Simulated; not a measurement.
# ZrAs (P6/mmm): further runs

The runs below take ZrAs through relaxation of cell and atoms, with PBE.

Program: an electronic-structure code. These are calculated values, not measurements. Logs are shortened: lines on timing, memory, paths and dates and some standing lists are left out, and cuts for length are marked.

### 1 The structure

Symmetry: P6/mmm, No. 191, hexagonal system. Conventional cell: a = 3.104 Å, b = 3.104 Å, c = 5.401 Å, α = 90.00°, β = 90.00°, γ = 120.00°. Zr (site symmetry 6/mmm) has 2 As at 2.70 Å and 6 Zr at 3.10 Å as nearest neighbours. As (site symmetry 6/mmm) has 2 Zr at 2.70 Å and 6 As at 3.10 Å as nearest neighbours.

The cell was built by a generator and needn't be a form met in nature.

### 2 Relaxation of cell and atoms, PBE, target pressure 10 GPa, at which the enthalpy is minimised

The input, input.yaml:

```yaml
crystal:
  lattice:
    - [3.1038, 0.0, 0.0]
    - [-1.5519, 2.68797, 0.0]
    - [0.0, 0.0, 5.40108]
  atoms:
    - { symbol: Zr, position: [0.0, 0.0, 0.0] }
    - { symbol: As, position: [0.0, 0.0, 0.5] }
hamiltonian:
  xc: pbe
  pseudopotentials: { kind: paw }
kpoints:
  mp_grid: { grid: [10, 10, 5] }
scf:
  occupations: { method: fermi_dirac, width: 0.05 }
output:
  forces: true
  stress: true
  eigenvalues: true
relax:
  f_tol: 0.01
  max_steps: 40
  cell: { stress_tol: 0.05, p_target: 10.0 }
```

Potentials or basis: built-in PAW.

On the command line:

```console
dft run input.yaml --threads 2 --pin off --max-ram 5632MiB --backend cpu --events-out ev --progress --plain --runs-dir out
```

Output:

```text
Warning: RAYON_NUM_THREADS=2 ignored (pool sized by the plan → 2); use --threads N
Engine: dft, aarch64-unknown-linux-gnu
Pseudopotentials: kind: paw
Pseudopotential: Zr, paw, valence charge 12, recommended cutoff 420 eV (normal), Zr.paw
Pseudopotential: As, paw, valence charge 15, recommended cutoff 420 eV (normal), As.paw
Functional definition: PBE
  parameter kappa = 0.804
  parameter beta = 0.06672455060314922
  exchange = pbe_x(kappa = kappa, mu = beta*pi^2/3)
  correlation = pbe_c(beta = beta)
Crystal: 2 atoms, lattice volume = 45.061 Å³
Basis set: ecut = 420 eV, 895 PW (Γ), exchange–correlation on 48×48×80 points (8 copies of the dense FFT grid, shifted against one another)
Bands: 18, of which v1, the nominal top of the filled ones, is band 14 counted from 1 (13 counted from 0)
Symmetry: 24 space group operations
Space group: P6/mmm (ITA 191), of the structure as read, at distance tolerance 3.6e-5 Å
k-points: 42 of 500
Non-local potential: Zr, projectors of the file, l = 0: 3, l = 1: 2, l = 2: 2, l = 3: 2
Non-local potential: As, projectors of the file, l = 0: 2, l = 1: 2, l = 2: 3, l = 3: 1
PAW form: soft (Blöchl's): semilocal exchange-correlation on the pseudo side does not see the compensation charge
PAW one-centre angular grid: Zr, 590 points (default); XC on 64 Gauss nodes
PAW one-centre angular grid: As, 590 points (default); XC on 64 Gauss nodes
Initial density: superposition of atomic densities (neutral atoms: chi_scale 0, normalization atom), corrected by the library's trained network
Initial wavefunctions: pseudopotential atomic-orbital guess
Functional: x = pbe(κ = 0.804, μ = 0.2195149727645171), c = pbe(β = 0.06672455060314922)
SCF iter   1: F=—  HF=-9039.593465 eV  |F-HF|=—  |Δ(HF+E_count)|=         —  Δρ=2.97e-3  dr2=7.52e-3  ethr=1.77e-3  ⟨swp⟩=5.2  Hψ=3172  notcnv=0
preconditioner: auto → Kerker (q_TF=auto, 2.505 Å⁻¹)  [metal: Δε(μ)=0.076 eV  Ē_g=6.444 eV  σ=0.050 eV  W_gap=0.35  n_scr=10 (ndim 8)  ℏωp=16.6 eV  f_vac=0.000  D(μ)=2.06/eV (n_scr^D=22)]
SCF iter   2: F=—  HF=-9039.592414 eV  |F-HF|=—  |Δ(HF+E_count)|=   1.05e-3  Δρ=1.85e-3  dr2=2.00e-3  ethr=2.79e-5  ⟨swp⟩=1.3  Hψ=1105  notcnv=0
SCF iter   3: F=—  HF=-9039.592251 eV  |F-HF|=—  |Δ(HF+E_count)|=   1.63e-4  Δρ=5.48e-4  dr2=2.61e-4  ethr=7.40e-6  ⟨swp⟩=3.0  Hψ=1298  notcnv=0
SCF iter   4: F=—  HF=-9039.592200 eV  |F-HF|=—  |Δ(HF+E_count)|=   5.10e-5  Δρ=1.88e-4  dr2=1.08e-5  ethr=9.68e-7  ⟨swp⟩=2.0  Hψ=1250  notcnv=0
SCF iter   5: F=—  HF=-9039.592200 eV  |F-HF|=—  |Δ(HF+E_count)|=   3.02e-7  Δρ=7.13e-5  dr2=1.90e-6  ethr=3.99e-8  ⟨swp⟩=2.0  Hψ=970  notcnv=0
SCF iter   6: F=-9039.592201 eV  HF=-9039.592201 eV  |F-HF|=1.54e-9  |Δ(HF+E_count)|=   3.17e-7  Δρ=1.38e-5  dr2=7.94e-8  ethr=3.70e-10  ⟨swp⟩=3.2  Hψ=3093  notcnv=0
SCF 1 converged in 6 iterations: F = -9039.592201 eV  dr2 = 7.94e-8
relax step   1: F+E_penalty+E_count = -9039.59220076 eV  Δ(F+E_penalty+E_count) = +0.000e0 eV  max|allowed force component| = 1.643e-32 eV/Å  Δτ_max = 0.0000 Å  P = +0.048 GPa  Ω = 45.061 Å³  (6 SCF iters, dr2 threshold 1.00e-7 eV, accepted)
Crystal: 2 atoms, lattice volume = 39.332 Å³
Basis set: ecut = 420 eV, 749 PW (Γ), exchange–correlation on 48×48×80 points (8 copies of the dense FFT grid, shifted against one another)
Initial density: handed on by an earlier stage of this run
Initial wavefunctions: those handed on with the density
SCF iter   1: F=—  HF=-9039.563485 eV  |F-HF|=—  |Δ(HF+E_count)|=         —  Δρ=2.47e-2  dr2=1.32e0  ethr=3.10e-3  ⟨swp⟩=4.4  Hψ=3265  notcnv=0
[... 55 lines left out ...]
basis re-selected at this cell: Δ(F+E_penalty+E_count) = +5.464e-4 eV, ΔP = -0.005 GPa vs the last step (what re-selecting the basis moved, of the pressure what is left beyond the Pulay correction that the steps carried, after the strain that the cell walked since its last selection, with what the two solves' SCF thresholds leave and, on support functions, any second-order correction that the steps lacked; it is no measure of the basis error at this ecutwfc). The dense FFT grid was sized anew with the basis: this SCF ran on 20×20×36 points, the steps before it on 24×24×40, so part of this shift can come from that change (see relax.cell in the input reference). This SCF's stress stands 9.77e-3 GPa from its target on what of the cell is left free (relax.cell.stress_tol is 5.00e-2 GPa) and its largest allowed force component is 1.64e-32 eV/Å (relax.f_tol is 1.00e-2 eV/Å): within both
SCF converged after 6 iterations
Free energy (F): -9039.457796 eV
Harris-Foulkes:  -9039.457796 eV  (|F-HF|=3.64e-12)
Internal energy: -9039.440485 eV  (E = F + TS)
E sigma→0 (E₀):  -9039.449141 eV
Entropy (-TS):   -0.017312 eV (-8.656 meV/atom)
Fermi energy:    14.038546 eV
--- Per-component energies (eV) ---
  E_band       = -277.097427
  E_kinetic    = 440.327920
  E_local      = -2181.211482  (includes V_loc(G=0)·N_el)
  E_nonlocal   = -589.401713
  E_hartree    = 1086.546509
  E_xc         = -242.458833
  E_vxc        = -272.320842  (∫ρ·V_xc dr)
  E_paw        = -4788.890129  (= ΣΔE_a)
  E_vpaw       = 152.415665  (= ΣTr[D̂ρ^β])
  E_aug_tail   = 0.000032  (compensation charges beyond the density's cutoff)
  E_ewald      = -2764.352789
  E_smearing   = -0.017312  (= −TS)
  E_closure    = 0.000000  (closes the sum)
  Σ components = -9039.457796   (vs F -9039.457796, Δ=0.00e0)
--- Forces (eV/Å), atoms counted from 1 ---
  atom   1  Zr     0.00000000     0.00000000     0.00000000
  atom   2  As    -0.00000000     0.00000000     0.00000000
  max |Σ_I F_I| component: 3.29e-32 eV/Å
--- Stress (GPa, compression-positive) ---
        9.990227       0.000000       0.000000
        0.000000       9.990227       0.000000
        0.000000       0.000000      10.000859
  P = ⅓ Tr σ = 9.9938 GPa (99.938 kbar)
--- Band table (eV; the first three rows and the last of 42) ---
  k-point 0: bands = ["-34.6557", "-22.0145", "-22.0145", "-21.8357", "-21.8357", "-21.8257", "-12.8714", "-11.9668", "-11.9668", "0.3988", "10.0540", "10.4526", "15.2852", "15.2852", "16.0137", "18.1257", "18.1257", "19.0846"]
  k-point 1: bands = ["-34.6555", "-22.0145", "-22.0145", "-21.8357", "-21.8357", "-21.8275", "-12.8741", "-11.9666", "-11.9666", "0.5411", "8.9956", "10.8873", "15.2892", "15.2892", "16.9686", "17.6575", "17.6575", "19.7520"]
  k-point 2: bands = ["-34.6552", "-22.0145", "-22.0145", "-21.8357", "-21.8357", "-21.8306", "-12.8785", "-11.9663", "-11.9663", "0.7952", "7.9664", "11.0451", "15.2959", "15.2959", "17.2520", "17.2520", "18.4745", "20.5215"]
  k-point 41: bands = ["-34.4071", "-22.0011", "-21.9914", "-21.8483", "-21.8453", "-21.8080", "-13.0787", "-12.8133", "-12.6010", "4.9337", "9.3893", "10.5510", "11.5231", "13.6856", "14.2467", "15.3311", "16.0882", "20.5407"]
--- Relaxed structure (5 steps of the walk, 5 accepted, 1 SCFs on fresh bases) ---
  F+E_penalty+E_count = -9039.45779643 eV   max|allowed force component| = 1.643e-32 eV/Å   (the final SCF, on the basis selected at the relaxed cell)
  cell:  # Å, volume = 40.4634 Å³
    - [2.975153901920766, 0.0, 0.0]
    - [-1.487576950960383, 2.5765588592317794, 0.0]
    - [0.0, 0.0, 5.27852665740317]
  atoms:
    - { symbol: Zr, position: [-4.664712489031563e-38, -9.329424978061289e-38, 0.0] }
    - { symbol: As, position: [4.664712489031563e-38, 9.329424978061289e-38, 0.49999999999999994] }
```

It took 7.4 s on 2 threads of Arm Neoverse V1, shared host; peak memory 0.32 GiB.

Results:

```
Free energy                                            : -9039.4578 eV
Relaxed volume                                         : 20.23 Å³/atom
Relaxed cell                                           : a = 2.975 Å, b = 2.975 Å, c = 5.279 Å, α = 90.00°, β = 90.00°, γ = 120.00°
Space group after relaxing (to 0.05 Å)                 : P6/mmm (No. 191)
Energy change on relaxing (the enthalpy is what falls) : +67.2 meV/atom
Ionic steps                                            : 6
Pressure after relaxing                                : 10.0 GPa
Band gap on the k mesh                                 : none (metal or under the smearing width)
```

Step by step:
| step | energy change (eV) | largest force (eV/Å) | volume (Å³) |
| --- | --- | --- | --- |
| 1 | 0.0000 | 0.0000 | 45.06 |
| 2 | 0.2186 | 0.0000 | 39.33 |
| 3 | 0.1228 | 0.0000 | 40.65 |
| 4 | 0.1321 | 0.0000 | 40.49 |
| 5 | 0.1339 | 0.0000 | 40.46 |
| 6 | 0.1344 | 0.0000 | 40.46 |

Final structure:
```
CELL_PARAMETERS angstrom
2.97515 0.00000 0.00000
-1.48758 2.57656 0.00000
0.00000 0.00000 5.27853
ATOMIC_POSITIONS crystal
Zr 0.00000 0.00000 0.00000
As 0.00000 0.00000 0.50000
```

Levels at points of the mesh, in eV from the Fermi level:
| k point | band 11 | band 12 | band 13 | band 14 | band 15 | band 16 |
| --- | --- | --- | --- | --- | --- | --- |
| (0.00, 0.00, 0.00) | -3.98 | -3.59 | 1.25 | 1.25 | 1.98 | 4.09 |
| (0.00, -0.50, 0.00) | -5.55 | -2.56 | -1.95 | -0.62 | 2.11 | 2.86 |

Caveat: the plane-wave basis is chosen anew once the cell has moved, so the energies of steps on either side of that aren't comparable.

### 3 Relaxation of cell and atoms, PBE, target pressure 20 GPa, at which the enthalpy is minimised

Changes to input.yaml since step 2:

```diff
@@ -19,2 +19,6 @@
   eigenvalues: true
+  write_density: true
+  write_potential: true
+  elf: true
+  volumetric_format: npy
 relax:
@@ -22,2 +26,2 @@
   max_steps: 40
-  cell: { stress_tol: 0.05, p_target: 10.0 }
+  cell: { stress_tol: 0.05, p_target: 20.0 }
```

Potentials or basis: built-in PAW.

On the command line:

```console
dft run input.yaml --threads 2 --pin off --max-ram 5632MiB --backend cpu --events-out ev --progress --plain --runs-dir out
```

Run time: 9.4 s. Hardware: 2 threads of Arm Neoverse V1, shared host; peak memory 0.31 GiB.

It converged, with:

- Free energy: -9039.1562 eV
- Relaxed volume: 18.59 Å³/atom
- Relaxed cell: a = 2.868 Å, b = 2.868 Å, c = 5.221 Å, α = 90.00°, β = 90.00°, γ = 120.00°
- Space group after relaxing (to 0.05 Å): P6/mmm (No. 191)
- Energy change on relaxing (the enthalpy is what falls): +218.0 meV/atom
- Ionic steps: 7
- Pressure after relaxing: 20.0 GPa
- Band gap on the k mesh: none (metal or under the smearing width)

Step by step:
```csv
step,energy change (eV),largest force (eV/Å),volume (Å³)
1,0.0000,0.0000,45.06
2,0.2427,0.0000,39.11
3,0.4527,0.0000,37.10
4,0.4323,0.0000,37.22
5,0.4436,0.0000,37.12
6,0.4351,0.0000,37.19
7,0.4360,0.0000,37.19
```

Final structure:
```cif
data_structure
_symmetry_space_group_name_H-M 'P 1'
_symmetry_Int_Tables_number 1
_cell_length_a 2.8678
_cell_length_b 2.8678
_cell_length_c 5.2214
_cell_angle_alpha 90.000
_cell_angle_beta 90.000
_cell_angle_gamma 120.000
_cell_volume 37.19
loop_
_atom_site_label
_atom_site_type_symbol
_atom_site_fract_x
_atom_site_fract_y
_atom_site_fract_z
_atom_site_occupancy
Zr1 Zr 0.00000 0.00000 0.00000 1
As1 As 0.00000 0.00000 0.50000 1
```

Levels at points of the mesh, in eV from the Fermi level:
| k point | band 11 | band 12 | band 13 | band 14 | band 15 | band 16 |
| --- | --- | --- | --- | --- | --- | --- |
| (0.00, 0.00, 0.00) | -4.31 | -3.61 | 1.32 | 1.32 | 1.85 | 4.63 |
| (0.00, -0.50, 0.00) | -6.10 | -2.88 | -2.32 | -0.51 | 2.53 | 3.20 |

Caveat: the volume moved by over 15 %; the plane-wave basis is chosen anew once the cell has moved, so the energies of steps on either side of that aren't comparable.

### 4 Relaxation of cell and atoms, PBE, target pressure 30 GPa, at which the enthalpy is minimised

Changes to input.yaml since step 3:

```diff
@@ -26,2 +26,2 @@
   max_steps: 40
-  cell: { stress_tol: 0.05, p_target: 20.0 }
+  cell: { stress_tol: 0.05, p_target: 30.0 }
```

On the command line:

```console
dft run input.yaml --threads 2 --pin off --max-ram 5632MiB --backend cpu --events-out ev --progress --plain --runs-dir out
```

Wall time 10 s (2 threads of Arm Neoverse V1, shared host); peak memory 0.33 GiB.

The run converged. Its results:

- Free energy: -9038.7853 eV
- Relaxed volume: 17.40 Å³/atom
- Relaxed cell: a = 2.786 Å, b = 2.786 Å, c = 5.177 Å, α = 90.00°, β = 90.00°, γ = 120.00°
- Space group after relaxing (to 0.05 Å): P6/mmm (No. 191)
- Energy change on relaxing (the enthalpy is what falls): +403.4 meV/atom
- Ionic steps: 8
- Pressure after relaxing: 30.0 GPa
- Band gap on the k mesh: none (metal or under the smearing width)

Step by step:
| step | energy change (eV) | largest force (eV/Å) | volume (Å³) |
| --- | --- | --- | --- |
| 1 | 0.0000 | 0.0000 | 45.06 |
| 2 | 0.2538 | 0.0000 | 39.01 |
| 3 | 0.8932 | 0.0000 | 34.46 |
| 4 | 0.7971 | 0.0000 | 34.86 |
| 5 | 0.8221 | 0.0000 | 34.70 |
| 6 | 0.8044 | 0.0000 | 34.80 |
| 7 | 0.8057 | 0.0000 | 34.79 |
| 8 | 0.8069 | 0.0000 | 34.79 |

Final structure:
```yaml
crystal:
  lattice:
    - [2.78577, 0.00000, 0.00000]
    - [-1.39289, 2.41255, 0.00000]
    - [0.00000, 0.00000, 5.17664]
  atoms:
    - { symbol: Zr, position: [0.00000, 0.00000, 0.00000] }
    - { symbol: As, position: [0.00000, 0.00000, 0.50000] }
```

Levels at points of the mesh, in eV from the Fermi level:
| k point | band 11 | band 12 | band 13 | band 14 | band 15 | band 16 |
| --- | --- | --- | --- | --- | --- | --- |
| (0.00, 0.00, 0.00) | -4.58 | -3.61 | 1.35 | 1.35 | 1.70 | 5.08 |
| (0.00, -0.50, 0.00) | -6.55 | -3.18 | -2.66 | -0.41 | 2.92 | 3.45 |

Caveat: the volume moved by over 15 %; the plane-wave basis is chosen anew once the cell has moved, so the energies of steps on either side of that aren't comparable.

### 5 Summary

```csv
cell,target pressure (GPa),gap on the mesh (eV),pressure (GPa)
relaxed to 10 GPa,10,none,10.0
relaxed to 20 GPa,20,none,20.0
relaxed to 30 GPa,30,none,30.0
```

Alike in all rows: task relaxation of cell and atoms; level PBE; potentials or basis built-in PAW; no spin polarisation; k mesh 10 × 10 × 5; cutoff (eV) 420; smearing fermi-dirac 0.05 eV.

Caveats: the plane-wave basis is chosen anew once the cell has moved, so the energies of steps on either side of that aren't comparable; the volume moved by over 15 % (some runs).

Total energies depend on the potentials used, so only differences within one code and one set of settings carry meaning.
